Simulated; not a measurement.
# Charge transition levels of an O vacancy next to H started in the widest void in α-quartz SiO2

Supercell of 72 atoms (a = 9.902 Å, b = 9.902 Å, c = 10.886 Å, α = 90.00°, β = 90.00°, γ = 120.00°), the single k point (¼, ¼, ¼) without its symmetry partners, the program with PAW and plane waves, without spin–orbit coupling. Each charge state was relaxed with PBEsol; other functionals are single points on PBEsol atoms; where several starts ran, each row takes the lowest. The valence top and gap of the host come from its small cell on a dense mesh, with the band extrema sought between the mesh points, lined up by the mean potential. Energies hold the monopole and alignment terms (assumed dielectric constant 4.5) and put the Fermi level at the host's valence top.

PBEsol (host gap 5.72 eV):

```
charge  energy less that of q = +1 (eV)  moment (μB)  nearest atoms to the placed atom or the middle of the vacant sites (Å)
    +1                            0.000          0.0                                        Si 1.65, Si 1.69, O 2.52, O 2.54
     0                            3.692          1.0                                        Si 1.57, Si 1.92, O 2.57, O 2.58
```

Question: Where do the PBEsol transition levels lie? A level (q/q′) is [E(q′) − E(q)]/(q − q′).

Answer: Among the charges computed, from the valence top: (+1/0) at 3.69 eV.

r²SCAN (host gap 6.49 eV):

```csv
charge,energy less that of q = +1 (eV),moment (μB),nearest atoms to the placed atom or the middle of the vacant sites (Å)
+1,0.000,0.0,"Si 1.65, Si 1.69, O 2.52, O 2.54"
0,4.070,1.0,"Si 1.57, Si 1.92, O 2.57, O 2.58"
```

Question: Where do the r²SCAN transition levels lie? A level (q/q′) is [E(q′) − E(q)]/(q − q′).

Answer: Among the charges computed, from the valence top: (+1/0) at 4.07 eV.

Question: With a host gap of 7.67 eV, estimate where HSE06 puts the levels of the charges +1, 0.

Answer: Among the charges computed, from the valence top: (+1/0) at 4.97 eV.

HSE06 (host gap 7.67 eV):

```
charge  energy less that of q = +1 (eV)  moment (μB)  nearest atoms to the placed atom or the middle of the vacant sites (Å)
    +1                            0.000  0 (no spin)                                        Si 1.65, Si 1.69, O 2.52, O 2.54
     0                            4.973          1.0                                        Si 1.57, Si 1.92, O 2.57, O 2.58
```

Question: By HSE06 the formation energies against the elements at the valence top are 2.10 eV (q = +1), 7.06 eV (q = 0). Which of these states is stable with the Fermi level 1.92 eV above the valence top?

Answer: E(q) + q·E_F gives 4.02 eV (q = +1), 7.06 eV (q = 0), so q = +1 (charges beyond the list could lie lower).

Each state relaxed from few starts and may have missed a lower structure; the structure can change with the charge, also beyond the atoms listed.

The distances suggest that the hydrogen has moved into the vacancy and bridges its two silicon atoms. In the positive state the two Si–H contacts are nearly equal and both longer than a normal Si–H bond, as expected for a three-centre, two-electron bond. The added electron of the neutral state cannot enter that bonding orbital. It probably occupies a silicon dangling-bond orbital on the more distant side, which fits both the moment of 1.0 μB and the shift of hydrogen towards one silicon.

This makes the centre a deep donor, not a shallow one: (+1/0) lies somewhat above midgap with all three functionals. The level rises from 3.69 to 4.97 eV as the gap widens, but its relative position hardly changes. Even the HSE06 gap is below the measured one, probably because its fraction of exact exchange is too small for so weakly screening an oxide, so the absolute level remains uncertain. These relaxed levels do not give the vertical energies that govern optical transitions.

Run times: 21 of the runs behind this (inputs of 2 to 72 atoms) needed 1.5 s to 23 min of wall time each (median 9.9 s), on 2 to 8 threads of Arm Neoverse V2 (where recorded), plus one NVIDIA GB200 or GB300 GPU for 13 of the runs. For example: PBEsol single point (5 runs, 2 to 72 atoms), 1.5 to 27 s each on 7 to 8 threads, plus one NVIDIA GB300 GPU for 3 of the runs; r2SCAN single point (7 runs, 2 to 72 atoms), 1.8 to 37 s each on 2 to 8 threads, plus one NVIDIA GB200 or GB300 GPU for 4 of the runs; PBEsol relaxation (72 atoms), 12 s on one NVIDIA GB200 GPU, with 8 threads; HSE06 single point (7 runs, 2 to 72 atoms), 2.8 s to 23 min each on 2 to 8 threads, plus one NVIDIA GB200 or GB300 GPU for 4 of the runs. The times give a sense of scale, and aren't a controlled comparison. Some machines were shared with other jobs. The program was a development build.
